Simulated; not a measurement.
Theory: DFT PBE, scalar-relativistic, plane waves, PAW. All cells share a 420 eV cutoff and Γ-centred k meshes spaced about 0.3 Å⁻¹ or finer (0.25 for metals, 2π included). No spin polarisation in the final relaxations.

Temperature and zero-point effects are left out. All come from trial cells, and lower structures may exist.

Question: Which of these relaxed structures of Mg₅Se₂ is the lowest in energy?
A.

Space group R-3m:H (No. 166). a = 3.735 Å, b = 3.735 Å, c = 41.674 Å, α = 90.00°, β = 90.00°, γ = 120.00°
```tsv
atom	site	symmetry	x	y	z
Mg	6c	3m	0.6667	0.3333	0.9217
Mg	3a	-3m	0.0000	0.0000	0.0000
Mg	6c	3m	0.3333	0.6667	0.8039
Se	6c	3m	0.3333	0.6667	0.9607
```

B.

Space group I4/mmm (No. 139). a = 3.625 Å, b = 3.625 Å, c = 23.415 Å, α = 90.00°, β = 90.00°, γ = 90.00°
```
atom  site  symmetry       x       y       z
  Mg    4e       4mm  0.0000  0.0000  0.4259
  Mg    4e       4mm  0.5000  0.5000  0.2105
  Mg    2a     4/mmm  0.0000  0.0000  0.0000
  Se    4e       4mm  0.5000  0.5000  0.3774
```

C.

Space group P-3m1 (No. 164). a = 3.730 Å, b = 3.730 Å, c = 13.930 Å, α = 90.00°, β = 90.00°, γ = 120.00°
```csv
atom,site,symmetry,x,y,z
Mg,1a,-3m.,0.0000,0.0000,0.0000
Mg,2d,3m.,0.6667,0.3333,0.2359
Mg,2d,3m.,0.6667,0.3333,0.5881
Se,2d,3m.,0.6667,0.3333,0.8822
```

D.

Space group C2/c (No. 15). a = 15.081 Å, b = 6.708 Å, c = 6.180 Å, α = 90.00°, β = 91.11°, γ = 90.00°
```csv
atom,site,symmetry,x,y,z
Mg,4e,2,0.0000,0.6454,0.2500
Mg,8f,1,0.7162,0.8176,0.7243
Mg,8f,1,0.5935,0.4534,0.9051
Se,8f,1,0.8830,0.3546,0.3985
```

Answer: A. It has space group R-3m (No. 166); the next, C, with space group P-3m1 (No. 164), lies 19 meV/atom higher. Counting Mg atoms around Se (those within 1.25 times the shortest such distance or 1.15 times the sum of covalent radii), the lowest and the next both have Se 6.

With atoms moved at random, R-3m and P-3m1 came back. Without a clear test, and held by symmetry: C2/c and I4/mmm. Some types were kept out of the candidates beforehand, so the set may lack a known form.

Cost: 8 of the runs behind this (PBE cell relaxation; inputs of 7 to 14 atoms) needed 14 s to 4.7 min of wall time each (median 1.7 min), on one thread of Intel Xeon 6975P-C (Granite Rapids). Launch command: `dft run input.yaml --threads 1 --pin off --max-ram 2560MiB --backend cpu --events-out ev --progress --plain --runs-dir out`. The hosts were shared, and the program was a development build.
